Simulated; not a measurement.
An input:

```yaml
crystal:
  lattice:
    - [4.8579761663, 0.0, 0.0]
    - [-2.4289880831, 4.207130771, 0.0]
    - [0.0, 0.0, 3.0278803973]
  atoms:
    - { symbol: Hf, position: [1.0, 1.0, 1.0] }
    - { symbol: Hf, position: [0.3333333333, 0.6666666667, 0.5] }
    - { symbol: Hf, position: [0.6666666667, 0.3333333333, 0.5] }
hamiltonian:
  xc: lda
  pseudopotentials:
    kind: paw
    paw:
      Hf: "pseudopotentials/Hf.paw"
basis:
  ecutwfc: 420
  fft_grid_basis: typed
kpoints:
  mp_grid: { grid: [10, 10, 14], shift: [0, 0, 0] }
magnetization:
  spin_polarized: false
scf:
  occupations: { method: fermi_dirac, width: 0.1 }
```

Terminal output

```
Warning: the record states the generating functional pbe (its physics header spells it `PBE`), which answers neither for hamiltonian.xc's functional nor for the lda family's — results may be inconsistent (PPs are generated against a specific XC)
Engine: dft, aarch64-unknown-linux-gnu
Pseudopotentials: kind: paw
Pseudopotential: Hf, paw, valence charge 26, recommended cutoff 420 eV (normal) 
Functional definition: SPW92
  exchange = slater_x
  correlation = pw_c
Crystal: 3 atoms, lattice volume = 61.884 Å³
Basis set: ecut = 420 eV, 1193 PW (Γ)
Bands: 47, of which v1, the nominal top of the filled ones, is band 39 counted from 1 (38 counted from 0)
Symmetry: 24 space group operations
Space group: P6/mmm (ITA 191), of the structure as read, at distance tolerance 4.0e-5 Å
k-points: 112 of 1400
Non-local potential: Hf, projectors of the file, l = 0: 3, l = 1: 2, l = 2: 2, l = 3: 3
PAW form: soft (Blöchl's): semilocal exchange-correlation on the pseudo side does not see the compensation charge
PAW frozen core: Hf, regenerated for the run's functional, and the local potential with it (the file was generated under x = pbe(κ = 0.804, μ = 0.2195149727645171), c = pbe(β = 0.06672455060314922))
PAW one-centre angular grid: Hf, 590 points (default); XC on 64 Gauss nodes
Initial density: superposition of atomic densities (neutral atoms: chi_scale 0, normalization atom), corrected by the library's trained network
Initial wavefunctions: pseudopotential atomic-orbital guess
Functional: x = slater, c = lda
SCF iter   1: F=—  HF=-46430.590987 eV  |F-HF|=—  |Δ(HF+E_count)|=         —  Δρ=1.33e-2  dr2=3.00e-1  ethr=1.77e-3  ⟨swp⟩=4.9  Hψ=15702  notcnv=0
SCF iter   2: F=—  HF=-46430.548083 eV  |F-HF|=—  |Δ(HF+E_count)|=   4.29e-2  Δρ=5.33e-3  dr2=3.46e-2  ethr=3.85e-4  ⟨swp⟩=1.5  Hψ=6276  notcnv=0
SCF iter   3: F=—  HF=-46430.541816 eV  |F-HF|=—  |Δ(HF+E_count)|=   6.27e-3  Δρ=1.88e-3  dr2=3.45e-3  ethr=4.43e-5  ⟨swp⟩=2.0  Hψ=8130  notcnv=0
SCF iter   4: F=—  HF=-46430.540258 eV  |F-HF|=—  |Δ(HF+E_count)|=   1.56e-3  Δρ=1.09e-3  dr2=9.91e-4  ethr=4.43e-6  ⟨swp⟩=2.0  Hψ=9677  notcnv=0
SCF iter   5: F=—  HF=-46430.540210 eV  |F-HF|=—  |Δ(HF+E_count)|=   4.84e-5  Δρ=2.85e-4  dr2=6.54e-5  ethr=1.27e-6  ⟨swp⟩=2.0  Hψ=9637  notcnv=0
SCF iter   6: F=—  HF=-46430.540200 eV  |F-HF|=—  |Δ(HF+E_count)|=   1.01e-5  Δρ=1.18e-4  dr2=8.88e-6  ethr=8.39e-8  ⟨swp⟩=2.0  Hψ=9537  notcnv=0
SCF iter   7: F=—  HF=-46430.540188 eV  |F-HF|=—  |Δ(HF+E_count)|=   1.19e-5  Δρ=6.70e-5  dr2=3.01e-6  ethr=1.14e-8  ⟨swp⟩=2.4  Hψ=9716  notcnv=0
SCF iter   8: F=—  HF=-46430.540187 eV  |F-HF|=—  |Δ(HF+E_count)|=   3.04e-7  Δρ=2.28e-5  dr2=7.91e-7  ethr=3.86e-9  ⟨swp⟩=2.0  Hψ=9648  notcnv=0
SCF iter   9: F=-46430.540187 eV  HF=-46430.540187 eV  |F-HF|=1.96e-8  |Δ(HF+E_count)|=   1.60e-7  Δρ=5.59e-6  dr2=3.10e-8  ethr=1.28e-10  ⟨swp⟩=2.9  Hψ=16000  notcnv=0
SCF 1 converged in 9 iterations: F = -46430.540187 eV  dr2 = 3.10e-8
SCF converged after 9 iterations
Free energy (F): -46430.540187 eV
Harris-Foulkes:  -46430.540187 eV  (|F-HF|=1.96e-8)
Internal energy: -46430.456746 eV  (E = F + TS)
E sigma→0 (E₀):  -46430.498466 eV
Entropy (-TS):   -0.083442 eV (-27.814 meV/atom)
Fermi energy:    21.185650 eV
--- Per-component energies (eV) ---
  E_band       = 230.483665
  E_kinetic    = 1283.886135
  E_local      = -14652.596561  (includes V_loc(G=0)·N_el)
  E_nonlocal   = -3697.614906
  E_hartree    = 6931.967228
  E_xc         = -896.038419
  E_vxc        = -803.970517  (∫ρ·V_xc dr)
  E_paw        = -20059.710766  (= ΣΔE_a)
  E_vpaw       = 4236.843026  (= ΣTr[D̂ρ^β])
  E_aug_tail   = -0.000004  (compensation charges beyond the density's cutoff)
  E_ewald      = -15347.721181
  E_core_change = 7.371728  (= ΣΔE_core)
  E_smearing   = -0.083442  (= −TS)
  E_closure    = -0.000000  (closes the sum)
  Σ components = -46430.540187   (vs F -46430.540187, Δ=0.00e0)
```

Run time: the run behind this (3 atoms in its input) took 9.4 s on 2 threads of Arm Neoverse V1. The host was shared, so the time is rough. The program was a development build.
